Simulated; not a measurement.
The numbers come from plane-wave PAW DFT: PBE, no spin polarisation, 420 eV, 6×6×6 Γ-centred k points, fermi-dirac occupations (width 0.1 eV). Nothing was relaxed.

Computed maps in the lattice plane spanned by b (left to right, 7.68 Å, 23 points from zero) and c (bottom to top, 7.68 Å, 23 points from zero), 60° apart, at height 0.250 along a. The fields are smooth PAW ones with compensation charges, not the true ones near nuclei.

Valence density. Digits on a logarithmic scale: 0 up to 0.03 e/Å³, each further digit a factor of 1.6, 9 from 1.3 e/Å³ up:
```
34454421000123454433333
35667653100134667654333
45788875310135788876433
35788887531125788887643
34688578752124688578753
23588658864223588658864
22468888874322468888874
31246888865322346888865
21124577764322234567764
21012345543222222345543
21111123332222222222332
12333221111122333211111
23566542100123454421000
24678765310134667653100
24788887531135788875310
24788788752135788887531
13688418864224788578752
22478747875213588658864
21257888886312468888874
21135788876311246888865
21012467765310124567764
21111234443211112345554
32222212222122232233433
```

ELF. Ten even steps from '0' (0.00) to '9' (0.90):
```
13678630000026776310110
25899985100048999862101
26899999610058999997311
26984489840038995389720
15891008972016991008961
02796003984002795003983
10589624995100489515996
20179999985100148999997
30027999985100014799997
10001588873100000268886
00000014541000000013542
01343100000001111000000
04789851000013555420000
17999998300047889874100
17998899830058999998610
06995149981048994389950
03996004995018992008983
00699301898105996004996
20289965899301799614998
30038999998400278998997
20002699997300015789886
10000036774100000256653
01232000110001321012221
```

Q: The cell is Cs2InAgBr6. Which atoms lie within 0.2 Å of this plane, and where (fractions of b and c)?

A: Cs at (0.25, 0.25), Br at (0.76, 0.24), Br at (0.76, 0.76), Br at (0.24, 0.76). The whole cell:
```
Cs In Ag Br
1.0
     0.00000    5.43330    5.43330
     5.43330    0.00000    5.43330
     5.43330    5.43330    0.00000
Cs In Ag Br
2 1 1 6
Direct
  0.25000 0.25000 0.25000
  0.75000 0.75000 0.75000
  0.00000 0.00000 0.00000
  0.50000 0.50000 0.50000
  0.76021 0.23979 0.23979
  0.23979 0.76021 0.23979
  0.23979 0.76021 0.76021
  0.76021 0.23979 0.76021
  0.23979 0.23979 0.76021
  0.76021 0.76021 0.23979
```

Origin: a known structure type with other elements, at an estimated volume, so it need not be a known compound.

The run behind this (10 atoms in its input) took 96 s of wall time on one thread (processor not recorded). The program was a development build.
